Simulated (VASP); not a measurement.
# TaS2 in VASP: a series of runs

One slab, TaS2, is run at these levels: PBE+D3(BJ); tasks: single point.

Program: VASP 6.6.1. These are calculated values, not measurements. Logs are shortened: lines on timing, memory, paths and dates and some standing lists are left out, and cuts for length are marked.

### 1 Starting point

The cell holds a slab with vacuum, 6 atoms: a = 3.312 Å, b = 3.312 Å, c = 45.132 Å, α = 90.00°, β = 90.00°, γ = 120.00°.

The cell was built by a generator and needn't be a form met in nature.

### 2 Single point, PBE+D3(BJ)

Contents of INCAR:

```
SYSTEM = TaS2
PREC = Accurate ; ENCUT = 520
EDIFF = 1E-6 ; ISMEAR = 0
SIGMA = 0.1 ; LREAL = .False.
LASPH = .True. ; NELM = 100
ALGO = Fast ; ISIF = 2
LWAVE = .False. ; LCHARG = .True.
LDIPOL = .True. ; IDIPOL = 3
DIPOL = 0.5 0.5 0.500 ; GGA = PE
IVDW = 12 ; LELF = .True.
LVHAR = .True. ; LVACPOTAV = .True.
NBANDS = 32
```

Contents of KPOINTS:

```
regular mesh
0
Gamma
  15 15 1
  0 0 0
```

Contents of POSCAR:

```
TaS2
1.0
    3.3120782421      0.0000000000      0.0000000000
   -1.6560391211      2.8683438970      0.0000000000
    0.0000000000      0.0000000000     45.1323706544
Ta S
2 4
Direct
    0.0000000000      0.0000000000      0.4349734100
    0.0000000000      0.0000000000      0.5650265900
    0.3333333333      0.6666666667      0.4694764854
    0.3333333333      0.6666666667      0.4001338669
    0.6666666667      0.3333333333      0.5998661331
    0.6666666667      0.3333333333      0.5305235146
```

Potentials or basis: VASP PAW PBE potentials, release 64 (Ta_pv, S).

Command:

```bash
$ cat potpaw_PBE.64/Ta_pv/POTCAR potpaw_PBE.64/S/POTCAR > POTCAR
$ mpirun -np 1 vasp_std > vasp.out
```

OUTCAR:

```text
SYSTEM = TaS2
   PREC = Accurate
   ENCUT = 520
   EDIFF = 1E-6
   ISMEAR = 0
   LREAL = .False.
   LASPH = .True.
   NELM = 100
   ISIF = 2
   GGA = PE
   IVDW = 12
 IVDW          = 12

 ion  position               nearest neighbor table
   1  0.000  0.000  0.435-   3 2.47   3 2.47   3 2.47   4 2.48   4 2.48   4 2.48
   2  0.000  0.000  0.565-   6 2.47   6 2.47   6 2.47   5 2.48   5 2.48   5 2.48
   3  0.333  0.667  0.469-   1 2.47   1 2.47   1 2.47
   4  0.333  0.667  0.400-   1 2.48   1 2.48   1 2.48
   5  0.667  0.333  0.600-   2 2.48   2 2.48   2 2.48
   6  0.667  0.333  0.531-   2 2.47   2 2.47   2 2.47

  LATTYP: Found a hexagonal cell.
 ALAT       =     3.3120782421
 C/A-ratio  =    13.6266015943

  Lattice vectors:

 A1 = (   3.3120782421,   0.0000000000,   0.0000000000)
 A2 = (  -1.6560391211,   2.8683438970,   0.0000000000)
 A3 = (   0.0000000000,   0.0000000000,  45.1323706544)

Analysis of symmetry for initial positions (statically):
=====================================================================
 Subroutine PRICEL returns:
 Original cell was already a primitive cell.

 Routine SETGRP: Setting up the symmetry group for a
 hexagonal supercell.

 Subroutine GETGRP returns: Found 12 space group operations
 (whereof 12 operations were pure point group operations)
 out of a pool of 24 trial point group operations.

The static configuration has the point symmetry D_3d.

Analysis of symmetry for dynamics (positions and initial velocities):
=====================================================================
 Subroutine PRICEL returns:
 Original cell was already a primitive cell.

 Routine SETGRP: Setting up the symmetry group for a
 hexagonal supercell.

 Subroutine GETGRP returns: Found 12 space group operations
 (whereof 12 operations were pure point group operations)
 out of a pool of 24 trial point group operations.

The dynamic configuration has the point symmetry D_3d.

 Subroutine INISYM returns: Found 12 space group operations
 (whereof 12 operations are pure point group operations),
 and found     1 'primitive' translations

----------------------------------------------------------------------------------------

                                     Primitive cell

  volume of cell :     428.7656

  direct lattice vectors                    reciprocal lattice vectors
     3.312078242  0.000000000  0.000000000     0.301925235  0.174316615  0.000000000
    -1.656039121  2.868343897  0.000000000     0.000000000  0.348633231  0.000000000
     0.000000000  0.000000000 45.132370654     0.000000000  0.000000000  0.022157046

  length of vectors
     3.312078242  3.312078242 45.132370654     0.348633231  0.348633231  0.022157046

  position of ions in fractional coordinates (direct lattice)
     0.000000000  0.000000000  0.434973410
     0.000000000  0.000000000  0.565026590
     0.333333333  0.666666667  0.469476485
     0.333333333  0.666666667  0.400133867
     0.666666667  0.333333333  0.599866133
     0.666666667  0.333333333  0.530523515

  ion indices of the primitive-cell ions
   primitive index   ion index
                 1           1
                 2           2
                 3           3
                 4           4
                 5           5
                 6           6

----------------------------------------------------------------------------------------

 KPOINTS: regular mesh

Automatic generation of k-mesh.
 Grid dimensions read from file:
 generate k-points for:   15   15    1

 Generating k-lattice:

  Cartesian coordinates                     Fractional coordinates (reciprocal lattice)
     0.020128349  0.011621108  0.000000000     0.066666667  0.000000000  0.000000000
     0.000000000  0.023242215  0.000000000     0.000000000  0.066666667  0.000000000
     0.000000000  0.000000000  0.022157046     0.000000000  0.000000000  1.000000000

  Length of vectors
     0.023242215  0.023242215  0.022157046

  Shift w.r.t. Gamma in fractional coordinates (k-lattice)
     0.000000000  0.000000000  0.000000000

 Subroutine IBZKPT returns following result:
 ===========================================

 Found     27 irreducible k-points:

 Following reciprocal coordinates:
            Coordinates               Weight
  0.000000  0.000000  0.000000      1.000000
  0.066667  0.000000  0.000000      6.000000
  0.133333  0.000000  0.000000      6.000000
  0.200000 -0.000000  0.000000      6.000000
  0.266667  0.000000  0.000000      6.000000
  0.333333  0.000000  0.000000      6.000000
[... 16 lines left out ...]
  0.333333  0.200000  0.000000     12.000000
  0.400000  0.200000  0.000000      6.000000
 [... further k-points ...]
   k-points           NKPTS =     27   k-points in BZ     NKDIM =     27   number of bands    NBANDS=     32
   number of dos      NEDOS =    301   number of ions     NIONS =      6
   total plane-waves  NPLWV = 263424
   dimension x,y,z NGX =    28 NGY =   28 NGZ =  336
   dimension x,y,z NGXF=    56 NGYF=   56 NGZF=  672
   ions per type =               2   4
   NGX,Y,Z   is equivalent  to a cutoff of  14.05, 14.05, 12.38 a.u.
   NGXF,Y,Z  is equivalent  to a cutoff of  28.11, 28.11, 24.75 a.u.
 SYSTEM =  TaS2
   PREC   = accura    normal or accurate (medium, high low for compatibility)
   ISTART =      0    job   : 0-new  1-cont  2-samecut
   ICHARG =      2    charge: 1-file 2-atom 10-const
   ISPIN  =      1    spin polarized calculation?
   LNONCOLLINEAR =      F non collinear calculations
   LSORBIT =      F    spin-orbit coupling
   LASPH  =      T    aspherical Exc in radial PAW
   ENCUT  =  520.0 eV  38.22 Ry    6.18 a.u.   6.16  6.16 83.92*2*pi/ulx,y,z
   NELM   =    100;   NELMIN=  2; NELMDL= -5     # of ELM steps
   EDIFF  = 0.1E-05   stopping-criterion for ELM
   LREAL  =      F    real-space projection
   EDIFFG = 0.1E-04   stopping-criterion for IOM
   NSW    =      0    number of steps for IOM
   IBRION =     -1    ionic relax: 0-MD 1-quasi-New 2-CG
   NFREE  =      0    steps in history (QN), initial steepest desc. (CG)
   ISIF   =      2    stress and relaxation
   ISYM   =      2    0-nonsym 1-usesym 2-fastsym
   POTIM  = 0.5000    time-step for ionic-motion
   TEBEG  =    0.0;   TEEND  =   0.0 temperature during run
   PSTRESS=    0.0 pullay stress
   NELECT =      46.0000    total number of electrons
   NUPDOWN=      -1.0000    fix difference up-down
   EMIN   =  10.00;   EMAX   =-10.00  energy-range for DOS
   EFERMI =   0.00;   METHOD = LEGACY
   ISMEAR =     0;   SIGMA  =   0.10  broadening in eV -4-tet -1-fermi 0-gaus
   EFERMI_NEDOS =   21; number of points for ismear=-14 and -15
   IALGO  =     68    algorithm
   IMIX   =      4    mixing-type and parameters
     AMIX     =   0.40;   BMIX     =  1.00
     AMIX_MAG =   1.60;   BMIX_MAG =  1.00
  volume/ion in A,a.u.               =      71.46       482.24
  Fermi-wavevector in a.u.,A,eV,Ry     =   0.777895  1.470008  8.233159  0.605120
  Thomas-Fermi vector in A             =   1.880677
   LORBIT       =      0    0 simple, 1 ext, 2 COOP (PROOUT), +10 PAW based schemes
   GGA     = PE    functional components
   LHFCALC =     F    Hartree Fock is set to
   AEXX    =    0.0000 exact exchange contribution
   IVDW    =    12    specifies the selected vdW correction
   LEPSILON=     F    determine dielectric tensor
   LRPA    =     F    only Hartree local field effects (RPA)
 non-spin polarized calculation
 RMM-DIIS sequential band-by-band and
 Gauss-broadening in eV      SIGMA  =   0.10
  energy-cutoff  :      520.00
  volume of cell :      428.77
 maximum number of plane-waves:     11602
 NGX is ok and might be reduce to    28
   NGX = 13   NGY = 13   NGZ =167

 number of electron      46.0000000 magnetization

 dipolmoment           0.000000      0.000000     -0.000000 electrons x Angstroem

 Free energy of the ion-electron system (eV)
  ---------------------------------------------------
  ext. energy  EPLUGINS =         0.00000000
  ---------------------------------------------------
  free energy    TOTEN  =       -46.36702507 eV

  energy without entropy =      -46.34328428  energy(sigma->0) =      -46.35515467

 E-fermi :  -3.0610     XC(G=0):  -3.0592

 val. band max:       -3.0643094916   @ k =   0.3333   0.1333   0.0000
 cond. band min:      -3.0501579885   @ k =   0.2667   0.0000   0.0000
 fundamental gap:      0.0141515031
 Fermi energy:        -3.0610056422

 k-point     1 :       0.0000    0.0000    0.0000
  band No.  band energies     occupation
      1     -37.5642      2.00000
      2     -37.5641      2.00000
      3     -37.4410      2.00000
      4     -37.4410      2.00000
      5     -37.4410      2.00000
      6     -37.4410      2.00000
[... 24 lines left out ...]
     31       0.3910      0.00000
     32       0.3913      0.00000

 k-point     2 :       0.0667    0.0000    0.0000
  band No.  band energies     occupation
      1     -37.5615      2.00000
      2     -37.5614      2.00000
      3     -37.4552      2.00000
      4     -37.4552      2.00000
      5     -37.4443      2.00000
      6     -37.4443      2.00000
[... 24 lines left out ...]
     31       0.3345      0.00000
     32       0.4745      0.00000

 k-point     3 :       0.1333    0.0000    0.0000
  band No.  band energies     occupation
      1     -37.5540      2.00000
      2     -37.5539      2.00000
      3     -37.4950      2.00000
      4     -37.4950      2.00000
      5     -37.4534      2.00000
      6     -37.4534      2.00000
[... 24 lines left out ...]
     31       0.6497      0.00000
     32       0.8168      0.00000

 k-point     4 :       0.2000   -0.0000    0.0000
  band No.  band energies     occupation
      1     -37.5531      2.00000
      2     -37.5531      2.00000
      3     -37.5429      2.00000
      4     -37.5428      2.00000
      5     -37.4668      2.00000
      6     -37.4668      2.00000
[... 24 lines left out ...]
     31       1.0780      0.00000
     32       1.2726      0.00000

 k-point     5 :       0.2667    0.0000    0.0000
  band No.  band energies     occupation
      1     -37.6189      2.00000
      2     -37.6189      2.00000
      3     -37.5301      2.00000
      4     -37.5301      2.00000
      5     -37.4822      2.00000
      6     -37.4822      2.00000
[... 584 lines left out ...]
     31       2.2406      0.00000
     32       2.2558      0.00000

 k-point    22 :       0.2667    0.2000    0.0000
  band No.  band energies     occupation
      1     -37.6974      2.00000
      2     -37.6974      2.00000
      3     -37.5564      2.00000
      4     -37.5564      2.00000
      5     -37.5059      2.00000
      6     -37.5059      2.00000
[... 24 lines left out ...]
     31       2.3338      0.00000
     32       2.4403      0.00000

 k-point    23 :       0.3333    0.2000    0.0000
  band No.  band energies     occupation
      1     -37.7160      2.00000
      2     -37.7160      2.00000
      3     -37.5760      2.00000
      4     -37.5760      2.00000
      5     -37.4998      2.00000
      6     -37.4998      2.00000
[... 24 lines left out ...]
     31       2.2435      0.00000
     32       2.5118      0.00000

 k-point    24 :       0.4000    0.2000    0.0000
  band No.  band energies     occupation
      1     -37.7223      2.00000
      2     -37.7223      2.00000
      3     -37.5833      2.00000
      4     -37.5833      2.00000
      5     -37.4976      2.00000
      6     -37.4976      2.00000
[... 24 lines left out ...]
     31       2.1536      0.00000
     32       2.4945      0.00000

 [... further k-points ...]

------------------------ aborting loop because EDIFF is reached ----------------------------------------

 vacuum level on the upper side and lower side of the slab       (xc-potential included)        -0.144        -0.144

 Edisp (eV)   -2.11409

 E8    (eV) :    -0.9339

  FORCE on cell =-STRESS in cart. coord.  units (eV):
  Direction    XX          YY          ZZ          XY          YZ          ZX
  --------------------------------------------------------------------------------------
  -------------------------------------------------------------------------------------
  Total      -0.34615    -0.34615     0.00526     0.00000     0.00000     0.00000
  in kB      -1.29348    -1.29348     0.01966     0.00000     0.00000     0.00000
  external pressure =       -0.86 kB  Pullay stress =        0.00 kB

 VOLUME and BASIS-vectors are now :
 -----------------------------------------------------------------------------
  energy-cutoff  :      520.00
  volume of cell :      428.77
      direct lattice vectors                 reciprocal lattice vectors
     3.312078242  0.000000000  0.000000000     0.301925235  0.174316615  0.000000000
    -1.656039121  2.868343897  0.000000000     0.000000000  0.348633231  0.000000000
     0.000000000  0.000000000 45.132370654     0.000000000  0.000000000  0.022157046

 POSITION                                       TOTAL-FORCE (eV/Angst)
 -----------------------------------------------------------------------------------
      0.00000      0.00000     19.63138        -0.000000      0.000000     -0.000899
      0.00000      0.00000     25.50099        -0.000000      0.000000      0.000899
     -0.00000      1.91223     21.18859         0.000000      0.000000      0.003800
     -0.00000      1.91223     18.05899        -0.000000      0.000000     -0.005946
      1.65604      0.95611     27.07338        -0.000000      0.000000      0.005946
      1.65604      0.95611     23.94378        -0.000000     -0.000000     -0.003800
 -----------------------------------------------------------------------------------
    total drift:                               -0.000000      0.000000     -0.000000

  FREE ENERGIE OF THE ION-ELECTRON SYSTEM (eV)
  ---------------------------------------------------
  free  energy   TOTEN  =       -48.4811120360 eV

  energy  without entropy=      -48.4573712505  energy(sigma->0) =      -48.46924164

 vacuum level on the upper side and lower side of the slab         2.880         2.880
```

Wall time 8.7 min (1 thread of AMD EPYC 9R45 (Zen 5), shared host); peak memory 0.71 GiB.

What came out:

```
Free energy                     : -48.4811 eV
Largest force                   : 0.006 eV/Å
Band gap on the k mesh          : none (metal or under the smearing width)
Dispersion energy per atom      : -0.352 eV
Work function of the upper face : 5.94 eV
Work function of the lower face : 5.94 eV
```

Forces in eV/Å, atoms in the order of the input:
```
Ta   0.000  0.000 -0.001
Ta   0.000  0.000  0.001
S    0.000  0.000  0.004
S    0.000  0.000 -0.006
S    0.000  0.000  0.006
S    0.000  0.000 -0.004
```

Spin-orbit coupling is left out, which matters for the levels of Ta.

### 3 Single point, PBE+D3(BJ)

Contents of INCAR:

```
ALGO = Fast
DIPOL = 0.5 0.5 0.500
EDIFF = 1E-6
ENCUT = 520
GGA = PE
IDIPOL = 3
ISIF = 2
ISMEAR = 0
IVDW = 12
LASPH = T
LCHARG = T
LDIPOL = T
LELF = T
LREAL = F
LVACPOTAV = T
LVHAR = T
LWAVE = F
NBANDS = 32
NELM = 100
PREC = Accurate
SIGMA = 0.1
```

Contents of KPOINTS:

```
k-points
0
Gamma
  15 15 1
```

Contents of POSCAR:

```
TaS2
1.0
    3.3120782421      0.0000000000      0.0000000000
   -1.6560391211      2.8683438970      0.0000000000
    0.0000000000      0.0000000000     45.1323706544
Ta S
2 4
Direct
    0.0000000000      0.0000000000      0.4312041890
    0.5000000000      0.0000000000      0.5687958110
    0.3366084854      0.6732169707      0.4657310641
    0.3328529014      0.6657058028      0.3963763857
    0.1671470986      0.3342941972      0.6036236143
    0.1633915146      0.3267830293      0.5342689359
```

Potentials or basis: VASP PAW PBE potentials, release 64 (Ta_pv, S).

Command:

```bash
$ cat potpaw_PBE.64/Ta_pv/POTCAR potpaw_PBE.64/S/POTCAR > POTCAR
$ mpirun -np 1 vasp_std > vasp.out
```

It took 16 min on 1 thread of AMD EPYC 9R45 (Zen 5), shared host; peak memory 1 GiB.

Results (log left out):

| Property | Result |
| --- | --- |
| Free energy | -48.4133 eV |
| Largest force | 0.077 eV/Å |
| Band gap on the k mesh | none (metal or under the smearing width) |
| Dispersion energy per atom | -0.340 eV |
| Work function of the upper face | 5.93 eV |
| Work function of the lower face | 5.93 eV |

Forces on the atoms (eV/Å):
```
Ta   0.000  0.076 -0.008
Ta   0.000 -0.076  0.008
S    0.000  0.000  0.000
S    0.000  0.000  0.000
S    0.000  0.000  0.000
S    0.000  0.000  0.000
```

Levels at points of the mesh, in eV from the Fermi level:
```tsv
k point	band 19	band 20	band 21	band 22	band 23	band 24	band 25	band 26	band 27	band 28
(0.00, 0.00, 0.00)	-1.30	-1.25	-1.25	-1.06	0.80	1.40	3.23	3.27	3.29	3.31
```

The run has no spin-orbit coupling, so splittings on Ta are missing.
